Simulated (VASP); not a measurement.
## VASP 6.6.1, PBE single-point calculation, MgSe (strained zincblende)

INCAR

```
EDIFF = 1E-7
LWAVE = .FALSE.
ENCUT = 520
NSW = 0
PREC = Accurate
ISIF = 2
LCHARG = .FALSE.
ISMEAR = -1
LREAL = .FALSE.
LASPH = .TRUE.
NBANDS = 11
IBRION = -1
SIGMA = 0.02
GGA = PE
NELM = 120
```

KPOINTS

```
KPOINTS created by Atomic Simulation Environment
0
Gamma
8 8 8
0 0 0
```

KPOINTS_OPT

```
special points
6
Reciprocal
0.0000000000 0.0000000000 0.0000000000 1
-0.5000000000 -0.5000000000 0.0000000000 1
-0.3750000000 -0.3750000000 0.2500000000 1
-0.3750000000 0.0000000000 0.3750000000 1
0.0000000000 0.0000000000 0.5000000000 1
-0.5000000000 -0.2500000000 0.2500000000 1
```

POSCAR

```
Mg Se
 1.0000000000000000
     0.0380613310000000    3.0116028164999999    3.0116028164999999
     3.0116028164999999    0.0380613310000000    3.0116028164999999
     3.0116028164999999    3.0116028164999999    0.0380613310000000
 Mg  Se
   1   1
Cartesian
  0.0065473477746719  0.0065473477746719  0.0065473477746719
  1.5087693932253281  1.5087693932253281  1.5087693932253281
```

VASP ran with the recommended PBE PAW datasets (8 valence electrons in the cell).

Command

```
mpirun -np 1 vasp_std
```

From OUTCAR

```
k-points           NKPTS =     65   k-points in BZ     NKDIM =     65   number of bands    NBANDS=     11

   NELECT =       8.0000    total number of electrons

   dimension x,y,z NGX =    32 NGY =   32 NGZ =   32
   dimension x,y,z NGXF=    64 NGYF=   64 NGZF=   64

  energy-cutoff  :      520.00
  volume of cell :       53.59
      direct lattice vectors                 reciprocal lattice vectors
     0.038061331  3.011602816  3.011602816    -0.169205548  0.167093779  0.167093779
     3.011602816  0.038061331  3.011602816     0.167093779 -0.169205548  0.167093779
     3.011602816  3.011602816  0.038061331     0.167093779  0.167093779 -0.169205548

 k-points in reciprocal lattice and weights: KPOINTS created by Atomic Simulation Env
   0.00000000  0.00000000  0.00000000       0.002
   0.12500000  0.00000000 -0.00000000       0.012
   0.25000000  0.00000000 -0.00000000       0.012
   0.37500000 -0.00000000 -0.00000000       0.012
   0.50000000  0.00000000 -0.00000000       0.006
   0.12500000  0.12500000  0.00000000       0.012
   0.25000000  0.12500000 -0.00000000       0.023
   0.37500000  0.12500000 -0.00000000       0.023
   ...

 E-fermi :   1.0123

 k-point     1 :       0.0000    0.0000    0.0000
  band No.  band energies     occupation
      1     -10.9824      2.00000
      2       0.4867      2.00000
      3       0.5967      2.00000
      4       0.5967      2.00000
      5       3.1116      0.00000
      6       7.4791      0.00000
      7       7.7012      0.00000
      8       7.7012      0.00000
      9      10.8004      0.00000
     10      10.8004      0.00000
     11      12.0948      0.00000

 k-point     2 :       0.1250    0.0000   -0.0000
  band No.  band energies     occupation
      1     -10.9116      2.00000
      2      -0.1803      2.00000
      3       0.4425      2.00000
      4       0.5333      2.00000
      5       3.8409      0.00000
      6       7.4892      0.00000
      7       7.6884      0.00000
      8       7.8697      0.00000
      9      10.2294      0.00000
     10      10.2900      0.00000
     11      12.1498      0.00000

 k-point     3 :       0.2500    0.0000   -0.0000
  band No.  band energies     occupation
      1     -10.7302      2.00000
      2      -1.3578      2.00000
      3       0.3133      2.00000
      4       0.3912      2.00000
      5       4.6327      0.00000
      6       7.6634      0.00000
      7       7.8103      0.00000
      8       7.9320      0.00000
      9      10.1465      0.00000
     10      10.3209      0.00000
     11      11.3445      0.00000

 k-point     4 :       0.3750   -0.0000   -0.0000
  band No.  band energies     occupation
      1     -10.5310      2.00000
      2      -2.2397      2.00000
      3       0.1970      2.00000
      4       0.2622      2.00000
      5       4.7351      0.00000
      6       7.5239      0.00000
      7       7.6367      0.00000
      8       8.4056      0.00000
      9      11.2600      0.00000
     10      11.4109      0.00000
     11      11.5893      0.00000

 k-point     5 :       0.5000    0.0000   -0.0000
  band No.  band energies     occupation
      1     -10.4423      2.00000
      2      -2.5658      2.00000
      3       0.1518      2.00000
      4       0.2121      2.00000
      5       4.6903      0.00000
      6       7.3763      0.00000
      7       7.4877      0.00000
      8       8.6596      0.00000
      9      12.0013      0.00000
     10      13.1183      0.00000
     11      13.4230      0.00000

 k-point     6 :       0.1250    0.1250    0.0000
  band No.  band energies     occupation
      1     -10.8894      2.00000
      2      -0.2170      2.00000
      3       0.3286      2.00000
      4       0.4063      2.00000
      5       4.1072      0.00000
      6       7.0405      0.00000
      7       8.0025      0.00000
      8       8.1274      0.00000
      9       9.2841      0.00000
     10      11.0480      0.00000
     11      13.0492      0.00000

 k-point     7 :       0.2500    0.1250   -0.0000
  band No.  band energies     occupation
      1     -10.7456      2.00000
      2      -1.0778      2.00000
      3       0.1421      2.00000
      4       0.2472      2.00000
      5       4.9159      0.00000
      6       6.8358      0.00000
      7       7.9691      0.00000
      8       8.3385      0.00000
      9       9.2987      0.00000
     10      11.1032      0.00000
     11      12.5940      0.00000

 k-point     8 :       0.3750    0.1250   -0.0000
  band No.  band energies     occupation
      1     -10.5504      2.00000
      2      -1.9501      2.00000
      3      -0.0102      2.00000
      4       0.0463      2.00000
      5       5.2094      0.00000
      6       7.0281      0.00000
      7       7.9400      0.00000
      8       8.1689      0.00000
      9      10.4632      0.00000
     10      12.0068      0.00000
     11      12.2150      0.00000

 k-point     9 :       0.5000    0.1250    0.0000
  band No.  band energies     occupation
      1     -10.4199      2.00000
      2      -2.4207      2.00000
      3      -0.2098      2.00000
      4       0.0397      2.00000
      5       5.2172      0.00000
      6       6.8187      0.00000
      7       7.8507      0.00000
      8       8.9110      0.00000
      9      11.3590      0.00000
     10      12.8369      0.00000
     11      13.0696      0.00000

 k-point    10 :      -0.3750    0.1250   -0.0000
  band No.  band energies     occupation
      1     -10.4478      2.00000
      2      -2.3214      2.00000
      3      -0.2820      2.00000
      4       0.1567      2.00000
      5       5.2881      0.00000
      6       6.9187      0.00000
      7       7.7691      0.00000
      8       8.7065      0.00000
      9      11.0324      0.00000
     10      11.9758      0.00000
     11      13.1371      0.00000

 k-point    11 :      -0.2500    0.1250    0.0000
  band No.  band energies     occupation
      1     -10.6128      2.00000
      2      -1.6978      2.00000
      3      -0.1671      2.00000
      4       0.3320      2.00000
      5       5.2677      0.00000
      6       7.2342      0.00000
      7       7.8187      0.00000
      8       7.9518      0.00000
      9       9.5836      0.00000
     10      11.6882      0.00000
     11      12.5034      0.00000

 k-point    12 :      -0.1250    0.1250    0.0000
  band No.  band energies     occupation
      1     -10.8026      2.00000
      2      -0.8230      2.00000
      3       0.1440      2.00000
      4       0.4689      2.00000
      5       4.6036      0.00000
      6       7.1990      0.00000
      7       7.8870      0.00000
      8       8.0481      0.00000
      9       9.3571      0.00000
     10      10.6123      0.00000
     11      12.9444      0.00000

 k-point    13 :       0.2500    0.2500    0.0000
  band No.  band energies     occupation
      1     -10.6517      2.00000
      2      -1.2965      2.00000
      3      -0.0881      2.00000
      4       0.0045      2.00000
      5       5.1066      0.00000
      6       6.1565      0.00000
      7       8.2609      0.00000
      8       9.1374      0.00000
      9       9.2178      0.00000
     10      11.7893      0.00000
     11      14.6047      0.00000

 k-point    14 :       0.3750    0.2500   -0.0000
  band No.  band energies     occupation
      1     -10.4944      2.00000
      2      -1.8098      2.00000
      3      -0.3188      2.00000
      4      -0.2382      2.00000
      5       5.0549      0.00000
      6       6.2575      0.00000
      7       8.1609      0.00000
      8       9.3880      0.00000
      9      10.4824      0.00000
     10      12.6207      0.00000
     11      13.9997      0.00000

 k-point    15 :       0.5000    0.2500   -0.0000
  band No.  band energies     occupation
      1     -10.3634      2.00000
      2      -2.1328      2.00000
      3      -0.7978      2.00000
      4      -0.2387      2.00000
      5       5.1234      0.00000
      6       6.9234      0.00000
      7       8.2672      0.00000
      8       9.0505      0.00000
      9      11.1662      0.00000
     10      13.1293      0.00000
     11      14.0514      0.00000

 k-point    16 :      -0.3750    0.2500    0.0000
  band No.  band energies     occupation
      1     -10.3456      2.00000
      2      -2.1190      2.00000
      3      -1.0945      2.00000
      4      -0.0883      2.00000
      5       5.4685      0.00000
      6       7.0789      0.00000
      7       8.6645      0.00000
      8       8.7678      0.00000
      9      10.7710      0.00000
     10      11.1108      0.00000
     11      14.1494      0.00000

 ...

  Total        0.0591970      0.0591970      0.0591970     -0.1068701     -0.1068701     -0.1068701
  in kB        1.7696972      1.7696972      1.7696972     -3.1948872     -3.1948872     -3.1948872
  external PRESSURE =       1.7696972 kB  Pullay stress =       0.0000000 kB

 POSITION                                       TOTAL-FORCE (eV/Angst)
 -----------------------------------------------------------------------------------
      0.00655      0.00655      0.00655         0.003536      0.003536      0.003536
      1.50877      1.50877      1.50877        -0.003536     -0.003536     -0.003536
 -----------------------------------------------------------------------------------
    total drift:                               -0.000102     -0.000102     -0.000102

  FREE ENERGIE OF THE ION-ELECTRON SYSTEM (eV)
  ---------------------------------------------------
  free  energy   TOTEN  =        -7.5178259946 eV

  energy  without entropy=       -7.5178259946  energy(sigma->0) =       -7.51782599
```

```yaml
gap_between_bands_v_and_c: 2.51 eV
least_direct_gap: 2.51 eV
pressure: 0.2 GPa
```

Band v is the last that the valence electrons fill when counted band by band, and c is the next.

The run took about 28 s on one core of a shared host (Intel Xeon Platinum 8488C) and held 0.21 GiB at most.
